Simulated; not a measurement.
## Replacing Sn by P in Zr3Sn

```
Sn Zr
1.0
     5.70195    0.00000    0.00000
     0.00000    5.70195    0.00000
     0.00000    0.00000    5.70195
Sn Zr
2 6
Direct
  0.00000 0.00000 0.00000
  0.50000 0.50000 0.50000
  0.25000 0.00000 0.50000
  0.50000 0.75000 0.00000
  0.75000 0.00000 0.50000
  0.50000 0.25000 0.00000
  0.00000 0.50000 0.75000
  0.00000 0.50000 0.25000
```

Computed with plane-wave PAW DFT: r2SCAN, 500 eV cutoff, 5×5×5 Γ-centred mesh, tetrahedron occupations. Spin: none. Single points at fixed atoms.

Now every Sn is replaced by P on the same fractional sites, and the cell goes from 23.17 to 19.24 Å³ an atom (a = 5.359 Å, b = 5.359 Å, c = 5.359 Å, α = 90.00°, β = 90.00°, γ = 90.00°; 6×6×6 Γ-centred mesh, fermi-dirac occupations of width 0.100 eV).

Question: How do gap, charges, pressure and binding respond?

Answer: The runs give:

```csv
quantity,Zr3Sn,Zr3P
pressure (GPa),-3.5,1.2
formation energy (eV/atom),-0.398,-0.447
```

Mean Bader charges in e: Sn -1.71 becomes P -1.79; Zr +0.57 → +0.60. P is more electronegative than Sn (Pauling 2.19 against 1.96), and the charges barely move, though the count of outer electrons changes by +1 a site. Neither shows a clear gap on its mesh.

Origins: Zr3Sn, a known structure type with other elements put in, at an estimated volume; Zr3P, a known structure type with other elements put in, at an estimated volume. An invented cell need not be a known compound.

Caveats: atoms and cells are not relaxed; empty levels are not fully converged; forces and stress under tetrahedra may miss the slope of the energy; pressure is positive in compression; a dash marks a value that doesn't apply or isn't given.

Cost: of two timed runs behind this (inputs of 8 atoms), the shorter took 1.8 min of wall time and the longer 2 min, on one thread of Arm Neoverse V1 (where recorded). Some hosts were shared, and the program was a development build.
